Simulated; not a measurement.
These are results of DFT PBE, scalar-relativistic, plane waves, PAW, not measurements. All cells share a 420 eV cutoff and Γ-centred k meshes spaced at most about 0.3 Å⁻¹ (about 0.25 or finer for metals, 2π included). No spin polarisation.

Each guess is relaxed in cell and atoms at zero pressure, on a coarse mesh first where it starts far from rest and then on a converged one. The steps can't lower the symmetry of the start, but it can rise. Energies are static (0 K, no zero-point motion).

Two unrelaxed guesses for Si₃B₄:

Guess 1.

Space group Pm-3m (No. 221). a = 4.020 Å, b = 4.020 Å, c = 4.020 Å, α = 90.00°, β = 90.00°, γ = 90.00°
```json
{"atom": "Si", "site": "3c", "symmetry": "4/mm.m", "x": "0.0000", "y": "0.5000", "z": "0.5000"}
{"atom": "B", "site": "3d", "symmetry": "4/mm.m", "x": "0.5000", "y": "0.0000", "z": "0.0000"}
{"atom": "B", "site": "1a", "symmetry": "m-3m", "x": "0.0000", "y": "0.0000", "z": "0.0000"}
```

Guess 2.

Space group P6/mmm (No. 191). a = 4.753 Å, b = 4.753 Å, c = 4.718 Å, α = 90.00°, β = 90.00°, γ = 120.00°
```csv
atom,site,symmetry,x,y,z
Si,3f,mmm,0.0000,0.5000,0.0000
B,2e,6mm,0.0000,0.0000,0.2603
B,2d,-6m2,0.3333,0.6667,0.5000
```

Question: Where do they end, and which end is lower?

Answer: Guess 2 ends lower, by 51 meV/atom. Guess 1: Pm-3m at 9.3 Å³/atom → Pm-3m at 10.2 Å³/atom; Guess 2: P6/mmm at 13.2 Å³/atom → P6/mmm at 10.7 Å³/atom. Counting B atoms around Si (those within 1.25 times the shortest such distance or 1.15 times the sum of covalent radii), the end of guess 1 and the end of guess 2 both have Si 4. The end of guess 2 holds B–B chains (shortest 1.52 Å); in the end of guess 1 the shortest B–B distance is 2.07 Å, near bonding range too. End of guess 1. Conventional cell: a = 4.143 Å. Si has 4 B at 2.07 Å; B on a site of symmetry 4/mmm is surrounded by 2 B at 2.07 Å and 4 Si at 2.07 Å; B on a site of symmetry m-3m is surrounded by 6 B at 2.07 Å. End of guess 2. Conventional cell: a = 5.299 Å, c = 3.088 Å. Si has 4 B at 2.17 Å; B on a site of symmetry 6mm is surrounded by 2 B at 1.52–1.57 Å; B on a site of symmetry -6m2 has 6 Si at 2.17 Å.

Ends held by symmetry can be saddle points. Neither end is the lowest form computed: that has space group P-43m (No. 215) and lies 63 meV/atom below the better end. Even the lowest of the cells shown lies +0.76 eV/atom against the elements. Some structure types and database cells were kept out of the candidates from the start, so a known form may be missing.
